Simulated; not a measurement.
input.yaml

```yaml
crystal:
  lattice:
    - [-2.6196646025, 3.0142484929, 1.285876559]
    - [3.0142484929, -2.6196646025, 1.285876559]
    - [1.8345311893, 1.8345311893, -0.5631954411]
  atoms:
    - { symbol: Rh, position: [0.0102247971, 0.9897752029, 0.0] }
    - { symbol: Rh, position: [0.7397752029, 0.2602247971, 0.5] }
hamiltonian:
  xc: rpbe
  pseudopotentials:
    kind: paw
    paw:
      Rh: "pseudopotentials/Rh.paw"
basis:
  ecutwfc: 420
  fft_grid_basis: typed
kpoints:
  mp_grid: { grid: [14, 14, 13], shift: [0, 0, 0] }
magnetization:
  spin_polarized: false
scf:
  occupations: { method: fermi_dirac, width: 0.1 }
  lower_state_search: "off"
output:
  stress: true
```

Terminal output

```
Engine: dft, x86_64-unknown-linux-gnu
Pseudopotentials: kind: paw
Pseudopotential: Rh, paw, valence charge 17, recommended cutoff 420 eV (normal) 
Functional definition: RPBE
  parameter kappa = 0.804
  parameter beta = 0.06672455060314922
  exchange = rpbe_x(kappa = kappa, mu = beta*pi^2/3)
  correlation = pbe_c(beta = beta)
Crystal: 2 atoms, lattice volume = 27.833 Å³
Basis set: ecut = 420 eV, 541 PW (Γ)
Bands: 21, of which v1, the nominal top of the filled ones, is band 17 counted from 1 (16 counted from 0)
Symmetry: 4 space group operations
Space group: C2/c (ITA 15), of the structure as read, at distance tolerance 3.0e-5 Å
k-points: 687 of 2548
Non-local potential: Rh, projectors of the file, l = 0: 3, l = 1: 2, l = 2: 2, l = 3: 1
PAW form: soft (Blöchl's): semilocal exchange-correlation on the pseudo side does not see the compensation charge
PAW frozen core: Rh, regenerated for the run's functional, and the local potential with it (the file was generated under x = pbe(κ = 0.804, μ = 0.2195149727645171), c = pbe(β = 0.06672455060314922))
PAW one-centre angular grid: Rh, 590 points (default); XC on 64 Gauss nodes
Initial density: superposition of atomic densities (neutral atoms: chi_scale 0, normalization atom), corrected by the library's trained network
Initial wavefunctions: pseudopotential atomic-orbital guess
Functional: x = rpbe, c = pbe(β = 0.06672455060314922)
SCF iter   1: F=—  HF=-12820.242691 eV  |F-HF|=—  |Δ(HF+E_count)|=         —  Δρ=1.31e-2  dr2=1.44e-2  ethr=1.77e-3  ⟨swp⟩=4.8  Hψ=56879  notcnv=0
SCF iter   2: F=—  HF=-12820.242725 eV  |F-HF|=—  |Δ(HF+E_count)|=   3.40e-5  Δρ=6.50e-3  dr2=3.95e-3  ethr=4.23e-5  ⟨swp⟩=2.1  Hψ=24732  notcnv=0
SCF iter   3: F=—  HF=-12820.242339 eV  |F-HF|=—  |Δ(HF+E_count)|=   3.86e-4  Δρ=6.42e-4  dr2=3.74e-5  ethr=1.16e-5  ⟨swp⟩=2.4  Hψ=22448  notcnv=0
SCF iter   4: F=—  HF=-12820.242362 eV  |F-HF|=—  |Δ(HF+E_count)|=   2.31e-5  Δρ=2.73e-4  dr2=3.30e-5  ethr=1.10e-7  ⟨swp⟩=2.7  Hψ=30171  notcnv=0
SCF iter   5: F=—  HF=-12820.242353 eV  |F-HF|=—  |Δ(HF+E_count)|=   9.22e-6  Δρ=6.50e-5  dr2=1.06e-6  ethr=9.70e-8  ⟨swp⟩=2.0  Hψ=20629  notcnv=0
SCF iter   6: F=-12820.242353 eV  HF=-12820.242353 eV  |F-HF|=3.11e-8  |Δ(HF+E_count)|=   1.24e-7  Δρ=2.00e-5  dr2=3.44e-8  ethr=2.94e-10  ⟨swp⟩=4.7  Hψ=52673  notcnv=0
SCF 1 converged in 6 iterations: F = -12820.242353 eV  dr2 = 3.44e-8
SCF converged after 6 iterations
Free energy (F): -12820.242353 eV
Harris-Foulkes:  -12820.242353 eV  (|F-HF|=3.11e-8)
Internal energy: -12820.163409 eV  (E = F + TS)
E sigma→0 (E₀):  -12820.202881 eV
Entropy (-TS):   -0.078943 eV (-39.472 meV/atom)
Fermi energy:    22.185050 eV
--- Per-component energies (eV) ---
  E_band       = -179.160876
  E_kinetic    = 1149.986401
  E_local      = -3253.047110  (includes V_loc(G=0)·N_el)
  E_nonlocal   = 708.604355
  E_hartree    = 1157.638536
  E_xc         = -445.071581
  E_vxc        = -558.210691  (∫ρ·V_xc dr)
  E_paw        = -7189.069260  (= ΣΔE_a)
  E_vpaw       = -541.770386  (= ΣTr[D̂ρ^β])
  E_aug_tail   = 0.001782  (compensation charges beyond the density's cutoff)
  E_ewald      = -4948.998312
  E_core_change = -0.208222  (= ΣΔE_core)
  E_smearing   = -0.078943  (= −TS)
  E_closure    = 0.000000  (closes the sum)
  Σ components = -12820.242353   (vs F -12820.242353, Δ=0.00e0)
--- Stress (GPa, compression-positive) ---
       22.892137      -1.221064      -0.352554
       -1.221064      22.892137      -0.352554
       -0.352554      -0.352554      19.458308
  P = ⅓ Tr σ = 21.7475 GPa (217.475 kbar)
```

Cost: the RPBE equation of state behind this (2 atoms in its input) needed 30 s on 2 threads (processor not recorded). The program was a development build.
